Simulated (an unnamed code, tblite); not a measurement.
# Si2MoAs4 with GFN1-xTB from a Python script

These are simulated results from tblite 0.8.0, not measurements. The cell was built from a prototype and was relaxed with r2SCAN in plane waves (unnamed code). It may be hypothetical. It is a single sheet, repeated along a and b, with vacuum along c. All runs are without spin polarisation.

The sheet's in-plane cell has a = 3.601 Å, b = 3.601 Å (γ = 120.0°), and its outermost atoms lie 9.81 Å apart along the normal. Around Mo lie 6 As at 2.55 Å; around As lie 1 Si at 2.33 Å and 3 Mo at 2.55 Å; around Si lie 4 As at 2.33–2.35 Å; around As lie 3 Si at 2.35 Å.

tblite solves periodic systems at the zone centre alone, so the script builds a cluster of 3×3×1 conventional cells (63 atoms), which folds in a coarse mesh of k points.

Input script:

```python
import json
from ase import Atoms
from ase.build import make_supercell
from ase.units import Bohr, GPa, Hartree
from tblite.interface import Calculator

atoms = Atoms(['Mo', 'As', 'As', 'Si', 'Si', 'As', 'As'],
              cell=[[3.60109073, 0.0, 0.0], [-1.80054536, 3.11863605, 0.0], [0.0, 0.0, 42.68702021]],
              scaled_positions=[[0.0, 0.0, 0.304542222], [0.333333333, 0.666666667, 0.339319653], [0.333333333, 0.666666667, 0.269764792], [0.333333333, 0.666666667, 0.393956912], [0.333333333, 0.666666667, 0.215127532], [0.666666667, 0.333333333, 0.4194446], [0.666666667, 0.333333333, 0.189639845]],
              pbc=True)
cluster = make_supercell(atoms, [[3, 0, 0], [0, 3, 0], [0, 0, 1]])
calc = Calculator('GFN1-xTB', cluster.numbers, cluster.positions / Bohr, lattice=cluster.cell[:] / Bohr, periodic=cluster.pbc)
calc.set('temperature', 0.02 / Hartree)
calc.set('max-iter', 150)
res = calc.singlepoint()
levels = res.get('orbital-energies') * Hartree
nv = round(res.get('orbital-occupations').sum() / 2)
cells = len(cluster) // len(atoms)
out = {'energy_per_cell': res.get('energy') * Hartree / cells, 'homo': levels[nv - 1], 'lumo': levels[nv],
       'stress': (-res.get('virial') * Hartree / cluster.get_volume() / GPa).tolist(), 'charges': res.get('charges')[:len(atoms)].tolist(), 'electrons': 2 * nv / cells}
json.dump(out, open('results.json', 'w'))
for key, value in out.items():
    print(key, value)
```

Command: `python run.py`.

Output:

```
------------------------------------------------------------
  cycle        total energy    energy error   density error
------------------------------------------------------------
      1     -138.2417924819  -1.3833194E+02   6.1137269E-01
      2     -134.2606074813   3.9811850E+00   5.6147412E-01
      3     -132.8681667265   1.3924408E+00   5.5491475E-01
      4     -130.2022302638   2.6659365E+00   3.0365987E-01
      5     -102.8228729451   2.7379357E+01   4.5775340E-01
      6     -139.5819275020  -3.6759055E+01   3.1298350E-02
      7     -139.5586581658   2.3269336E-02   3.5538633E-02
      8     -139.5854962716  -2.6838106E-02   1.6836464E-02
      9     -139.5838822570   1.6140146E-03   1.0873883E-02
     10     -139.5859583084  -2.0760514E-03   9.9463041E-03
     11     -139.5876412466  -1.6829382E-03   6.0146198E-03
     12     -139.5887412633  -1.1000167E-03   4.9120430E-03
     13     -139.5889808565  -2.3959320E-04   4.5102132E-03
     14     -139.5894599158  -4.7905926E-04   3.6097662E-03
     15     -139.5897296333  -2.6971757E-04   3.0011295E-03
     16     -139.5902878910  -5.5825769E-04   8.3394224E-04
     17     -139.5903233344  -3.5443358E-05   3.5681084E-04
     18     -139.5903289069  -5.5725457E-06   1.3404839E-04
     19     -139.5903293641  -4.5713682E-07   9.3389057E-05
     20     -139.5903294932  -1.2917621E-07   2.7231737E-05
     21     -139.5903296165  -1.2329969E-07   1.8037176E-05
------------------------------------------------------------

energy_per_cell -422.04959382935834
homo -7.704303545135519
lumo -7.2867308225272645
stress [[-0.9855235703920178, -3.4417429097660004e-06, -1.2986405273147387e-11], [-3.4417429097003016e-06, -0.985525538144799, 9.733444704768589e-11], [-1.2986443693199587e-11, 9.733443788862249e-11, -0.8587566511420743]]
charges [-0.3720963892707101, 0.13931765573991484, 0.13928294777655623, 0.02581309820916433, 0.025805360662141563, 0.02098428908176897, 0.020953863760072272]
electrons 34.0
```

The cycle table is in hartree for the whole cluster, and the lines after it are in eV (the energy for one cell). The printed stress is in GPa and positive in compression, and the pressure is its mean diagonal, here averaged over the vacuum too.

GFN1-xTB gives a gap of 0.42 eV. On the same cell, plane-wave PBE (unnamed code, 12×12×1 k points and the special points) gives a gap of 0.60 eV and r2SCAN a gap of 0.67 eV; on shared hosts these took about 64 and 130 core-seconds on the 7-atom cell. Semilocal gaps usually lie below measured ones. xTB was fitted to molecules, so gaps, charges and pressures of solids can be far off, and the gap also depends on the size of the cluster.

xTB was fitted mostly to molecules, and a small cluster samples few k points, so gaps, pressures and kinks along a curve can be far from a solid's.

The runs are scalar-relativistic, without spin-orbit coupling.
